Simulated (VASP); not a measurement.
Wanted: the native input for a VASP 6.6.1 run.

| Quantity | Value |
| --- | --- |
| Task | single point |
| Functional | LDA |
| Potentials or basis | VASP PAW LDA potentials, release 64 (Ge_d, S) |
| Cutoff | 520 eV |
| k mesh | 8 × 8 × 8 |
| Occupations | fermi-dirac, width 0.02 eV |
| Spin | no spin polarisation |
| Dipole correction | no |
| Further INCAR settings | ALGO = Normal; EDIFF = 1e-07; NBANDS = 17 |

The structure of GeS lies in POSCAR:

```
GeS
1.0
    0.0000000000      3.0269267055      3.0269267055
    3.0269267055      0.0000000000      3.0269267055
    3.0269267055      3.0269267055      0.0000000000
Ge S
1 1
Direct
    0.0000000000      0.0000000000      0.0000000000
    0.2500000000      0.2500000000      0.2500000000
```

The cell was built by a generator and needn't be a form met in nature.

One way to write it, as run:

INCAR

```
SYSTEM = GeS
PREC = Accurate ; ENCUT = 520
EDIFF = 1E-7 ; ISMEAR = -1
SIGMA = 0.02 ; LREAL = .False.
LASPH = .True. ; NELM = 60
ALGO = Normal ; ISIF = 2
LWAVE = .False. ; LCHARG = .False.
GGA = CA ; NBANDS = 17
```

KPOINTS

```
Automatic mesh
0
Gamma
  8 8 8
  0 0 0
```

Potentials or basis: VASP PAW LDA potentials, release 64 (Ge_d, S).

Command:

```bash
$ cat potpaw_LDA.64/Ge_d/POTCAR potpaw_LDA.64/S/POTCAR > POTCAR
$ mpirun -np 1 vasp_std > vasp.out
```

It gave:

- Pressure: -2.6 GPa
- Band gap on the k mesh: none (metal or under the smearing width)

Run time: 13 s on 1 thread of AMD EPYC 9R45 (Zen 5) (shared host), peak memory 0.13 GiB.
